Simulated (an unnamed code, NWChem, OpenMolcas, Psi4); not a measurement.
## A small benchmark: atomisation enthalpy at 298 K

10 molecules with nitrogen; the atomisation enthalpy at 298 K in kJ/mol, computed less measured. Shapes, held fixed at every level: PBE0-D4/def2-TZVP. Flexible molecules stand in one conformer, not always the lowest. Thermal terms are harmonic and unscaled (PBE0-D4/def2-TZVP); the spin-orbit lowering of the free atoms is taken from their spectra. Programs: unnamed code, NWChem 7.3.0, OpenMolcas 26.06, Psi4 1.11. A level may come from different programs for different species; with the same settings they agree closely. Measured values: Active Thermochemical Tables, CRC Handbook of Chemistry and Physics, NIST-JANAF tables.

Levels: A = HF/STO-3G; B = B3LYP/6-31G* (spherical functions); C = wB97X-V/def2-TZVPP; D = CCSD(T)/def2-SVP; E = CCSD(T)/CBS estimate.

```tsv
molecule	from tabulated heats	A	B	C	D	E
C2N2 (bisisocyanide)	1766	-1094	-6	+14	-121	-18
HOCN (SMILES N#CO)	1671	-880	-37	-2	-121	-8
CHNS (isothiocyanic acid)	1557	-770	-24	+4	-131	-12
C2F3N (cyanotrifluoromethane)	2640	-1236	+6	+9	-140	-11
CH5N (methylamine)	2300	-388	-15	+4	-139	0
CH4N2O (urea)	3029	-1294	-52	+11	-229	-17
C3H5N (isocyanoethane)	3571	-660	-22	-2	-172	-19
C2H7N (dimethylamine)	3448	-421	-4	+8	-176	-2
C2H7N (ethanamine)	3480	-442	-16	+7	-179	0
C4H5N (pyrrole)	4322	-869	-32	+7	-203	-17
```

(1) Sum up the errors.

Results:

(1) 
```csv
level,kind,mean error,mean absolute error,worst case
HF/STO-3G,Hartree–Fock,-805.4,805.4,CH4N2O
B3LYP/6-31G* (spherical functions),global hybrid,-20.2,21.4,CH4N2O
wB97X-V/def2-TZVPP,range-separated hybrid,+6.0,6.8,C2N2
CCSD(T)/def2-SVP,coupled cluster or CI,-161.1,161.1,CH4N2O
CCSD(T)/CBS estimate,coupled cluster or CI,-10.4,10.4,C3H5N
```

On this set wB97X-V/def2-TZVPP has the smallest mean absolute error and HF/STO-3G the largest. HF/STO-3G is too low in 10 of 10; B3LYP/6-31G* (spherical functions) is too low in 9 of 10; wB97X-V/def2-TZVPP is too high in 8 of 10; CCSD(T)/def2-SVP is too low in 10 of 10; CCSD(T)/CBS estimate is too low in 8 of 10. The CCSD(T) estimate runs low because cores are frozen (4 to 5 kJ/mol a carbon) and zero-point terms are unscaled, so a functional's lead of this size is partly cancellation. The heats of C2F3N (cyanotrifluoromethane) come from older tables and can be uncertain by 10 kJ/mol or more. Heats of the atoms come from ATcT where it has them. The levels differ in basis as well as in method. The tabulated value of CH4N2O is in doubt (older tables, estimates, or at odds with other calculations) and kept here. Over the 9 molecules whose values aren't doubted the mean absolute errors are A 751.1; B 18.0; C 6.3; D 153.6; E 9.7. Hartree–Fock lacks correlation and underbinds. Correlated wave functions converge slowly with the basis. The CBS estimate extrapolates MP2 from def2-TZVPP and def2-QZVPP and adds CCSD(T) − MP2 in the triple-zeta set, cores frozen. The set is small.

The HF/STO-3G error doesn't follow the size of the atomisation enthalpy: the three saturated amines have the smallest deficits, while every molecule with multiple bonds fares worse. Multiple bonds crowd several electron pairs between the same nuclei, so bonding brings a large gain in correlation energy. A minimal basis, with no polarisation functions, adds to the deficit in π and polar bonds.

CCSD(T)/def2-SVP orders the molecules differently, with methylamine further off than C2N2. Bonds to hydrogen are therefore costly in that basis too, probably for want of angular flexibility.

At the CBS level the amines fall within 2 kJ/mol of the tabulated values, whereas the other molecules are low by 8 to 19. Since the known omissions all lower the result, the amines' close agreement probably hides an opposing error, perhaps from the extrapolation, and isn't proof of that accuracy. Nor does the good showing of wB97X-V for these enthalpies establish comparable accuracy for reaction barriers, where stretched bonds pose a different test.

Cost: timed runs on various AMD EPYC, Arm Neoverse and Intel Xeon processors (where recorded), plus one NVIDIA H100 GPU for 2 of the runs. For example: CCSD(T)/def2-SVP single point in the unnamed code (9 runs, 4 to 10 atoms), 0.4 to 4.4 s each on 2 to 4 threads; MP2/def2-QZVPP single point in the unnamed code (6 runs, 6 to 10 atoms), 4.9 to 19 s each on 2 to 4 threads; CCSD(T)/def2-QZVPP single point in the unnamed code (3 runs, 4 atoms), 11 to 23 s each on 2 to 4 threads, plus one NVIDIA H100 GPU for 2 of the runs; PBE0-D4/def2-TZVP vibrational analysis in the unnamed code (10 runs, 4 to 10 atoms), 6.5 s to 1.7 min each on 2 to 4 threads. Each time covers all that its run computed. Some hosts and some GPUs were shared with other jobs. The unnamed code was a development build.
